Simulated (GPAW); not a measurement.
# TePt (P-6m2) in GPAW: convergence with plane-wave cutoff (eV)

Aim: find how far plane-wave cutoff (eV) must go before the results for TePt settle, at PBE. This setting moves, with any that are tied to it; all else stays.

Everything below comes from runs of GPAW 26.7.0. Logs are shortened: lines on timing, memory, paths and dates and some standing lists are left out, and cuts for length are marked. The log counts tension as positive stress, the text compression.

## Step 1: The structure

Symmetry: P-6m2, No. 187, hexagonal system. Conventional cell: a = 3.955 Å, b = 3.955 Å, c = 3.860 Å, α = 90.00°, β = 90.00°, γ = 120.00°. Around Pt (site symmetry -6m2) lie 6 Te at 2.99 Å. Te (site symmetry -6m2) has 6 Pt at 2.99 Å as nearest neighbours.

Measurements of this composition are mostly on another form, of space group No. 166.

## Step 2: With plane-wave cutoff (eV) 200

run.py reads:

```python
from ase.dft.bandgap import bandgap
from ase.io import read, write
from ase.units import GPa
from gpaw import GPAW, PW

atoms = read('TePt.xyz')

calc = GPAW(mode=PW(200),
            xc='PBE',
            kpts={'size': (6, 6, 5), 'gamma': True},
            occupations={'name': 'fermi-dirac', 'width': 0.05},
            setups={'Pt': '10', 'Te': '16'},
            nbands=-11,
            convergence={'density': 1e-05, 'energy': 1e-05},
            maxiter=100,
            txt='gpaw.txt')
atoms.calc = calc
energy = atoms.get_potential_energy()
forces = atoms.get_forces()
stress = atoms.get_stress()
calc.write('gs.gpw')
write('result.traj', atoms)
print(f'Energy: {energy:.6f} eV')
print('Forces (eV/A):')
print(forces.round(4))
print('Stress (GPa):', (stress / GPa).round(3))
print('Fermi level:', round(calc.get_fermi_level(), 4), 'eV')
print(f'Gap: {bandgap(calc)[0]:.4f} eV, direct: {bandgap(calc, direct=True)[0]:.4f} eV')
```

TePt.xyz reads:

```xyz
2
Lattice="3.9548758535 0.0000000000 0.0000000000 -1.9774379267 3.4250229579 0.0000000000 0.0000000000 0.0000000000 3.8597628900" Properties=species:S:1:pos:R:3 pbc="T T T"
Pt     0.0000000000      0.0000000000      0.0000000000
Te     1.9774379270      1.1416743192      1.9298814450
```

Potentials or basis: GPAW PAW data sets (gpaw-data 1.2.1), other valence, pw.

The run is started by

```sh
$ OMP_NUM_THREADS=1 python run.py
```

Wall time 5.4 s (1 thread of Arm Neoverse V1, shared host); peak memory 0.13 GiB.

What came out:

| Property | Result |
| --- | --- |
| Free energy | -7.5100 eV |
| Pressure | -25.9 GPa |
| Band gap on the k mesh | none (metal or under the smearing width) |

## Step 3: With plane-wave cutoff (eV) 250

run.py, as its differences from that of step 2:

```diff
@@ -7,3 +7,3 @@
 
-calc = GPAW(mode=PW(200),
+calc = GPAW(mode=PW(250),
             xc='PBE',
```

TePt.xyz is that of step 2.

Potentials or basis: GPAW PAW data sets (gpaw-data 1.2.1), other valence, pw.

The run is started by

```sh
$ OMP_NUM_THREADS=1 python run.py
```

Wall time 6.2 s (1 thread of Arm Neoverse V1, shared host); peak memory 0.13 GiB.

Results:

- Free energy: -7.9088 eV
- Pressure: -13.3 GPa
- Band gap on the k mesh: none (metal or under the smearing width)

## Step 4: With plane-wave cutoff (eV) 300

run.py, as its differences from that of step 3:

```diff
@@ -7,3 +7,3 @@
 
-calc = GPAW(mode=PW(250),
+calc = GPAW(mode=PW(300),
             xc='PBE',
```

TePt.xyz is that of step 3.

The run is started by

```sh
$ OMP_NUM_THREADS=1 python run.py
```

Wall time 6.4 s (1 thread of Arm Neoverse V1, shared host); peak memory 0.13 GiB.

What came out:

```
Free energy            : -8.1714 eV
Pressure               : -16.5 GPa
Band gap on the k mesh : none (metal or under the smearing width)
```

## Step 5: With plane-wave cutoff (eV) 350

run.py, as its differences from that of step 4:

```diff
@@ -7,3 +7,3 @@
 
-calc = GPAW(mode=PW(300),
+calc = GPAW(mode=PW(350),
             xc='PBE',
```

TePt.xyz is that of step 4.

The run is started by

```sh
$ OMP_NUM_THREADS=1 python run.py
```

Run time: 10 s. Hardware: 1 thread of Arm Neoverse V1, shared host; peak memory 0.14 GiB.

Results:

```
Free energy            : -8.5015 eV
Pressure               : -15.5 GPa
Band gap on the k mesh : none (metal or under the smearing width)
```

## Step 6: With plane-wave cutoff (eV) 400

run.py, as its differences from that of step 5:

```diff
@@ -7,3 +7,3 @@
 
-calc = GPAW(mode=PW(350),
+calc = GPAW(mode=PW(400),
             xc='PBE',
```

TePt.xyz is that of step 5.

Potentials or basis: GPAW PAW data sets (gpaw-data 1.2.1), other valence, pw.

The run is started by

```sh
$ OMP_NUM_THREADS=1 python run.py
```

It took 9.8 s on 1 thread of Arm Neoverse V1, shared host; peak memory 0.14 GiB.

What came out:

- Free energy: -8.6475 eV
- Pressure: -13.1 GPa
- Band gap on the k mesh: none (metal or under the smearing width)

## Step 7: With plane-wave cutoff (eV) 500

run.py, as its differences from that of step 6:

```diff
@@ -7,3 +7,3 @@
 
-calc = GPAW(mode=PW(400),
+calc = GPAW(mode=PW(500),
             xc='PBE',
```

TePt.xyz is that of step 6.

The run is started by

```sh
$ OMP_NUM_THREADS=1 python run.py
```

Wall time 13 s (1 thread of Arm Neoverse V1, shared host); peak memory 0.15 GiB.

The run converged. Its results:

```yaml
Free_energy: -8.6868 eV
Pressure: -12.5 GPa
Band_gap_on_the_k_mesh: none (metal or under the smearing width)
```

## Step 8: With plane-wave cutoff (eV) 600

run.py, as its differences from that of step 7:

```diff
@@ -7,3 +7,3 @@
 
-calc = GPAW(mode=PW(500),
+calc = GPAW(mode=PW(600),
             xc='PBE',
```

TePt.xyz is that of step 7.

The run is started by

```sh
$ OMP_NUM_THREADS=1 python run.py
```

Run time: 18 s. Hardware: 1 thread of Arm Neoverse V1, shared host; peak memory 0.16 GiB.

The run converged. Its results:

```
Free energy            : -8.7700 eV
Pressure               : -13.2 GPa
Band gap on the k mesh : none (metal or under the smearing width)
```

## Step 9: With plane-wave cutoff (eV) 800

run.py, as its differences from that of step 8:

```diff
@@ -7,3 +7,3 @@
 
-calc = GPAW(mode=PW(600),
+calc = GPAW(mode=PW(800),
             xc='PBE',
```

TePt.xyz is that of step 8.

Potentials or basis: GPAW PAW data sets (gpaw-data 1.2.1), other valence, pw.

The run is started by

```sh
$ OMP_NUM_THREADS=1 python run.py
```

It took 26 s on 1 thread of Arm Neoverse V1, shared host; peak memory 0.19 GiB.

It converged, with:

- Free energy: -8.8672 eV
- Pressure: -12.2 GPa
- Band gap on the k mesh: none (metal or under the smearing width)

## Step 10: With plane-wave cutoff (eV) 1000

run.py, as its differences from that of step 9:

```diff
@@ -7,3 +7,3 @@
 
-calc = GPAW(mode=PW(800),
+calc = GPAW(mode=PW(1000),
             xc='PBE',
```

TePt.xyz is that of step 9.

Potentials or basis: GPAW PAW data sets (gpaw-data 1.2.1), other valence, pw.

The run is started by

```sh
$ OMP_NUM_THREADS=1 python run.py
```

gpaw.txt:

```text
__  _  _
 | _ |_)|_||  |
 |__||  | ||/\| - 26.7.0

Input parameters:
  mode=PW(ecut=1000.0),
  convergence={'density': 1e-05, 'energy': 1e-05},
  kpts=MonkhorstPack(size=(6, 6, 5), gamma=True),
  maxiter=100,
  nbands=-11,
  occupations=Occupations(name='fermi-dirac', width=0.05),
  setups={'Pt': '10', 'Te': '16'},
  xc=XC(name='PBE')

Diagonalizing LCAO Hamiltonian
Converting LCAO to pw mode

             Te

       Pt

Atoms  # Å, Bohr magnetons
|   | symbol |        x |        y |        z |    initial magnetic moments |
|---|--------|----------|----------|----------|-----------------------------|
| 0 |     Pt | 0.000000 | 0.000000 | 0.000000 | ( 0.0000,  0.0000,  0.0000) |
| 1 |     Te | 1.977438 | 1.141674 | 1.929881 | ( 0.0000,  0.0000,  0.0000) |

Unit cell  # Å
| periodic |         x |        y |        z |  lengths |     angles |
|----------|-----------|----------|----------|----------|------------|
|      yes |  3.954876 | 0.000000 | 0.000000 | 3.954876 |  90.000000 |
|      yes | -1.977438 | 3.425023 | 0.000000 | 3.954876 |  90.000000 |
|      yes |  0.000000 | 0.000000 | 3.859763 | 3.859763 | 120.000000 |

Number of symmetries: 12
Symmetry operations  # r_c * U_cc + t_c -> r_c
|    | kind |            matrix            |
|----|------|------------------------------|
|  0 |  σ   |  1, 1, 0,  0,-1, 0,  0, 0, 1 |
|  1 |  C2  |  1, 1, 0,  0,-1, 0,  0, 0,-1 |
|  2 |  E   |  1, 0, 0,  0, 1, 0,  0, 0, 1 |
|  3 |  σ   |  1, 0, 0,  0, 1, 0,  0, 0,-1 |
|  4 |  C3  |  0, 1, 0, -1,-1, 0,  0, 0, 1 |
|  5 |  S3  |  0, 1, 0, -1,-1, 0,  0, 0,-1 |
|  6 |  σ   |  0,-1, 0, -1, 0, 0,  0, 0, 1 |
|  7 |  C2  |  0,-1, 0, -1, 0, 0,  0, 0,-1 |
|  8 |  σ   | -1, 0, 0,  1, 1, 0,  0, 0, 1 |
|  9 |  C2  | -1, 0, 0,  1, 1, 0,  0, 0,-1 |
| 10 |  C3  | -1,-1, 0,  1, 0, 0,  0, 0, 1 |
| 11 |  S3  | -1,-1, 0,  1, 0, 0,  0, 0,-1 |

BZ-sampling:
  Number of BZ points: 180
  Number of IBZ points: 21

  Monkhorst-Pack size: [6, 6, 5]
  Monkhorst-Pack shift: [0.08333333333333333, 0.08333333333333333, 0.0]

K-points  # in reciprocal-cell coordinates
|     |                                coordinates |     weight |
|-----|--------------------------------------------|------------|
|   0 | (  0.00000000,   0.00000000,   0.00000000) | 0.00555556 |
|   1 | (  0.00000000,   0.00000000,   0.20000000) | 0.01111111 |
|   2 | (  0.00000000,   0.00000000,   0.40000000) | 0.01111111 |
|   3 | (  0.16666667,   0.00000000,   0.00000000) | 0.03333333 |
|   4 | (  0.16666667,   0.00000000,   0.20000000) | 0.06666667 |
|   5 | (  0.16666667,   0.00000000,   0.40000000) | 0.06666667 |
|   6 | (  0.33333333,  -0.16666667,   0.00000000) | 0.03333333 |
|   7 | (  0.33333333,  -0.16666667,   0.20000000) | 0.06666667 |
|   8 | (  0.33333333,  -0.16666667,   0.40000000) | 0.06666667 |
|   9 | (  0.33333333,   0.00000000,   0.00000000) | 0.03333333 |
| ... |                                            |            |
|  20 | (  0.50000000,   0.50000000,   0.40000000) | 0.03333333 |

Plane wave coefficients: 3771
Cutoff: 1000.0 eV

Spin-components: 1 (collinear spins)
Bands:           24
Projectors:      12
Spin-degeneracy: 2
Datatype:        complex128

Parallelization:
  kpt:    1
  domain: 1
  band:   1

Density:
  Valence electrons: 26.0
  Components: 1
  Grid points: [30 30 30]
  Charge: 0.0  # |e|

Potential:
  Grid points: [30 30 30]

species:
  Pt:
    name:    Platinum
    Z:       78.0
    valence: 10
    core:    68
    charge:  0.0  # [|e|]
    compensation charges:
      type: gauss
      rc: 0.38  # [Å]
      lmax: 2
    cutoffs:
      filter: 2.51  # [Å]
      core: 2.91  # [Å]
    projectors
    | kind |    occ | energy [eV] | rcut [Å] |
    |------|--------|-------------|----------|
    |   6s |  1.000 |      -5.628 |    1.323 |
    |   6p |  0.000 |      -0.845 |    1.429 |
    |   5d |  9.000 |      -6.153 |    1.217 |
    |    s |        |      21.583 |    1.323 |
    |    p |        |      26.366 |    1.429 |
    |    d |        |      21.058 |    1.217 |

    Using partial waves for Pt as LCAO basis

  Te:
    name:    Tellurium
    Z:       52.0
    valence: 16
    core:    36
    charge:  0.0  # [|e|]
    compensation charges:
      type: gauss
      rc: 0.37  # [Å]
      lmax: 2
    cutoffs:
      filter: 2.06  # [Å]
      core: 2.12  # [Å]
    projectors
    | kind |    occ | energy [eV] | rcut [Å] |
    |------|--------|-------------|----------|
    |   5s |  2.000 |     -15.088 |    1.164 |
    |   5p |  4.000 |      -5.955 |    1.164 |
    |   4d | 10.000 |     -41.660 |    1.164 |
    |    s |        |      12.123 |    1.164 |
    |    p |        |      21.256 |    1.164 |
    |    d |        |     -14.449 |    1.164 |

    Using partial waves for Te as LCAO basis

Reference energy: -685166.046208  # eV

eigensolver:
  PPCG
  Converge bands: occupied
  niter=2

density mixing:
  MSR1-Mixer
  Pratt-step length: 0.05
  Maximum mixing coefficient: 0.75
  Old densities: 10
  SVD Regularization: 0.005
  Good broyden scale: 1.0
  Trust region scale: 1.0
  Backstep threshold: 4.0
  History deletion threshold: 6.0
  Fourier metric: weight=20.0, sigma=0.015

occupation numbers:
  Fermi-Dirac:
    width: 0.0500  # eV

poisson solver:
  ecut: 8000.0  # eV

xc functional:
  name: PBE with 2 nearest neighbor stencil

convergence criteria:
- Maximum integral of absolute [dens]ity change: 1e-05 electrons / valence electron
- Maximum [total energy] change in last 3 cyles: 1e-05 eV / valence electron
- Maximum integral of absolute [eigenst]ate change: 4e-08 eV^2 / valence electron
maximum number of iterations: 100

SCF iterations
|iter     | |      energy | eigst |  dens |
|---------|-|-------------|-------|-------|
|iter:   1| |   -9.021933 | -0.34 |       |
|iter:   2| |   -8.991967 | -2.94 | -1.36 |
|iter:   3| |   -8.871600 | -2.64 | -1.40 |
|iter:   4| |   -8.867660 | -3.39 | -1.98 |
|iter:   5| |   -8.866966 | -4.19 | -2.45 |
|iter:   6| |   -8.866796 | -4.83 | -2.64 |
|iter:   7| |   -8.866799c| -6.53 | -3.54 |
|iter:   8| |   -8.866800c| -7.46c| -4.10 |
|iter:   9| |   -8.866800c| -7.72c| -4.88 |
|iter:  10| |   -8.866800c| -8.61c| -5.61c|

Converged in 10 steps
Energy contributions relative to reference atoms: (reference = -685166.046208)

Energy contributions:
  Kinetic:         -17.274736
  Coulomb:          12.931190
  Zero:              0.250048
  External:          0.000000
  Xc:               -4.765869
  Entropy:          -0.014867
  Spinorbit:         0.000000
  ----------------------------
  Free energy:      -8.874234
  Extrapolated:     -8.866800

dipole moment: (-4.583078, -13.916904, -13.998967)  # |e|*Ang

Fermi level: 6.979
Eigenvalues  # (at kpt = [0.000, 0.000, 0.000])
| band index |      eig [eV] | occ [0-2] |
|------------|---------------|-----------|
|          0 |       -30.580 |     2.000 |
|        ... |               |           |
|          4 |       -30.569 |     2.000 |
|          5 |        -5.605 |     2.000 |
|          6 |         3.851 |     2.000 |
|          7 |         3.851 |     2.000 |
|          8 |         3.900 |     2.000 |
|          9 |         4.894 |     2.000 |
[... 8 lines left out ...]
|         18 |        17.345 |     0.000 |
|         19 |        18.890 |     0.000 |
|        ... |               |           |
|         23 |        22.093 |     0.000 |

No gap
No difference between direct/indirect transitions

Forces  # eV/Ang
|        x |        y |       z |
|----------|----------|---------|
|  0.00000 | -0.00000 | 0.00000 |  # Pt   0
| -0.00000 | -0.00000 | 0.00000 |  # Te   1

Stress tensor  # eV/Ang^3
|         x |         y |        z |
|-----------|-----------|----------|
|  0.064018 | -0.000000 | 0.000000 |
| -0.000000 |  0.064018 | 0.000000 |
|  0.000000 |  0.000000 | 0.096934 |

# Writing to gs.gpw (mode='')
```

Wall time 35 s (1 thread of Arm Neoverse V1, shared host); peak memory 0.21 GiB.

Results:

```
Free energy            : -8.8742 eV
Pressure               : -12.0 GPa
Band gap on the k mesh : none (metal or under the smearing width)
```

## Step 11: Result

```csv
plane-wave cutoff (eV),"energy less the tightest run, at zero smearing (meV/atom)",pressure (GPa),SCF cycles,CPU time (s),peak memory (GiB)
200,681.99,-25.91,10,5.4,0.13
250,482.63,-13.31,10,6.2,0.13
300,351.36,-16.54,10,6.4,0.13
350,186.37,-15.50,10,10,0.14
400,113.35,-13.06,10,9.8,0.14
500,93.72,-12.50,10,13,0.15
600,52.14,-13.15,10,18,0.16
800,3.50,-12.21,10,26,0.19
1000,0.00,-12.01,10,35,0.21
```

Not settled before the last step: the energy (to 1 meV/atom), the pressure (to 0.1 GPa). The tightest run that finished is the yardstick and may itself not be fully converged.
